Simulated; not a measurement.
**What DFT gives for FeC$_{2}$S$_{2}$N$_{2}$**

```
Fe C N S
1.0
     0.00000    3.78884    0.00000
     5.38869   -1.89442    0.00000
     1.71415    0.00000   -6.03277
Fe C N S
1 2 2 2
Direct
  0.00000 0.00000 0.00000
  0.76443 0.52886 0.78138
  0.23557 0.47114 0.21862
  0.86195 0.72390 0.82706
  0.13805 0.27610 0.17294
  0.61852 0.23704 0.73194
  0.38148 0.76296 0.26806
```

Level: PBEsol, no spin polarisation; 420 eV; 7×7×4 Γ-centred mesh; fermi-dirac occupations (width 0.0824 eV); the program, fixed geometry.

**Question.** What is the band gap?

**Answer.** The gap is 0.37 eV, direct at the points sampled.

**Question.** What is the formation energy?

**Answer.** 0.38 eV an atom against the elements' usual phases (free molecules for gases, crystals otherwise, with no correction for O₂ or N₂), so at this geometry it isn't bound against them. Relaxing would lower it.

**Question.** Which atom feels the largest force, and which way?

**Answer.** The largest is on N4 (and as large on other atoms): 3.02 eV/Å, components (2.68, 0.00, -1.39). It makes 166° with the line to a nearest neighbour, C2 at 1.16 Å, pointing away from it.

**Question.** Which orbitals make up the band edges?

**Answer.** Within 0.7 eV of the edges, the states project mainly on Fe d (90 %) below the gap and on Fe d (68 %) and S p (17 %) above it.

**Question.** What does the stress say?

**Answer.** The pressure is -9.7 GPa (compression positive), so with the atoms held at these fractions the cell would first shrink; the forces are large, so a full relaxation may end otherwise. The principal stresses -11.7, -8.7, -8.6 GPa differ, so its shape would change too.

Origin: a known structure type with other elements, at an estimated volume, so it need not be a known compound. Caveats: no spin polarisation, so a magnetic state may lie lower; atoms or cell far from equilibrium.

Run time: the run behind this (7 atoms in its input) took 2 min (wall time) on one thread (processor not recorded). The program was a development build.
